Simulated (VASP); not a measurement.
# Ag: equation of state in the RPA

Ag, Fm-3m (no. 225), 1 atom in the cell. PBE, RPA total energies; PAW potentials Ag_GW (PBE set).

k mesh of the exchange step: 10 × 10 × 10; Volumes (share of the given one): 0.92, 0.96, 1, 1.04, 1.08.

## Input

INCAR.step1:
```
ALGO = Normal
EDIFF = 1E-8
ENCUT = 250
GGA = PE
ISMEAR = 0
KPAR = 16
LASPH = True
LCHARG = False
LREAL = False
LWAVE = True
PREC = Accurate
SIGMA = 0.1
```

INCAR.step2:
```
AEXX = 1.0
AGGAC = 0.0
ALDAC = 0.0
ALGO = Eigenval
EDIFF = 1E-8
ENCUT = 250
GGA = PE
ISMEAR = 0
KPAR = 16
LASPH = True
LCHARG = False
LHFCALC = True
LREAL = False
LWAVE = False
NELM = 1
PREC = Accurate
PRECFOCK = Fast
SIGMA = 0.1
```

INCAR.step3:
```
ALGO = ACFDT
EDIFF = 1E-8
ENCUT = 250
ESF_SPLINES = True
GGA = PE
ISMEAR = 0
LASPH = True
LCHARG = False
LREAL = False
LWAVE = False
NOMEGA = 16
PREC = Accurate
PRECFOCK = Fast
SIGMA = 0.1
```

KPOINTS:
```
k-points
0
Gamma
  10 10 10
```

POSCAR.step1:
```
Ag
1.0
    0.0000000000      1.9867558248      1.9867558248
    1.9867558248      0.0000000000      1.9867558248
    1.9867558248      1.9867558248      0.0000000000
Ag
1
Direct
    0.0000000000      0.0000000000      0.0000000000
```

POSCAR.step4:
```
Ag
1.0
    0.0000000000      2.0151418859      2.0151418859
    2.0151418859      0.0000000000      2.0151418859
    2.0151418859      2.0151418859      0.0000000000
Ag
1
Direct
    0.0000000000      0.0000000000      0.0000000000
```

POSCAR.step7:
```
Ag
1.0
    0.0000000000      2.0427500000      2.0427500000
    2.0427500000      0.0000000000      2.0427500000
    2.0427500000      2.0427500000      0.0000000000
Ag
1
Direct
    0.0000000000      0.0000000000      0.0000000000
```

POSCAR.step10:
```
Ag
1.0
    0.0000000000      2.0696313722      2.0696313722
    2.0696313722      0.0000000000      2.0696313722
    2.0696313722      2.0696313722      0.0000000000
Ag
1
Direct
    0.0000000000      0.0000000000      0.0000000000
```

POSCAR.step13:
```
Ag
1.0
    0.0000000000      2.0958320190      2.0958320190
    2.0958320190      0.0000000000      2.0958320190
    2.0958320190      2.0958320190      0.0000000000
Ag
1
Direct
    0.0000000000      0.0000000000      0.0000000000
```

Commands (each step's output is kept before the next begins):
```
cat potpaw_PBE.64/Ag_GW/POTCAR > POTCAR
cp INCAR.step1 INCAR
cp POSCAR.step1 POSCAR
mpirun -np 16 vasp_std > vasp.out
cp INCAR.step2 INCAR
mpirun -np 16 vasp_std > vasp.out
rm WAVECAR CHG
cp INCAR.step3 INCAR
mpirun -np 16 vasp_std > vasp.out
rm WAVECAR CHG
cp INCAR.step1 INCAR
cp POSCAR.step4 POSCAR
mpirun -np 16 vasp_std > vasp.out
cp INCAR.step2 INCAR
mpirun -np 16 vasp_std > vasp.out
rm WAVECAR CHG
cp INCAR.step3 INCAR
mpirun -np 16 vasp_std > vasp.out
rm WAVECAR CHG
cp INCAR.step1 INCAR
cp POSCAR.step7 POSCAR
mpirun -np 16 vasp_std > vasp.out
cp INCAR.step2 INCAR
mpirun -np 16 vasp_std > vasp.out
rm WAVECAR CHG
cp INCAR.step3 INCAR
mpirun -np 16 vasp_std > vasp.out
rm WAVECAR CHG
cp INCAR.step1 INCAR
cp POSCAR.step10 POSCAR
mpirun -np 16 vasp_std > vasp.out
cp INCAR.step2 INCAR
mpirun -np 16 vasp_std > vasp.out
rm WAVECAR CHG
cp INCAR.step3 INCAR
mpirun -np 16 vasp_std > vasp.out
rm WAVECAR CHG
cp INCAR.step1 INCAR
cp POSCAR.step13 POSCAR
mpirun -np 16 vasp_std > vasp.out
cp INCAR.step2 INCAR
mpirun -np 16 vasp_std > vasp.out
rm WAVECAR CHG
cp INCAR.step3 INCAR
mpirun -np 16 vasp_std > vasp.out
```

## Result

- RPA volume at rest (Å³/atom): 16.91
- RPA bulk modulus (GPa): 121
- PBE volume at rest (Å³/atom): 17.91
- PBE bulk modulus (GPa): 84

Energy against volume (meV/atom, each curve from its lowest point):

| Volume (Å³/atom) | PBE | Exact exchange, no correlation | RPA total |
|---|---|---|---|
| 15.68 | 101.8 | 342.3 | 46.4 |
| 16.37 | 43.6 | 220.6 | 11.9 |
| 17.05 | 11 | 127.2 | 0 |
| 17.73 | 0 | 54.9 | 17.2 |
| 18.41 | 2.6 | 0 | 38.5 |

Limits: The RPA points scatter by 1.9 meV/atom about the fit, so its volume and modulus are rough.

VASP 6.6.1 took 819 s on 16 cores (Intel Xeon 6975P-C (Granite Rapids)), a shared host.
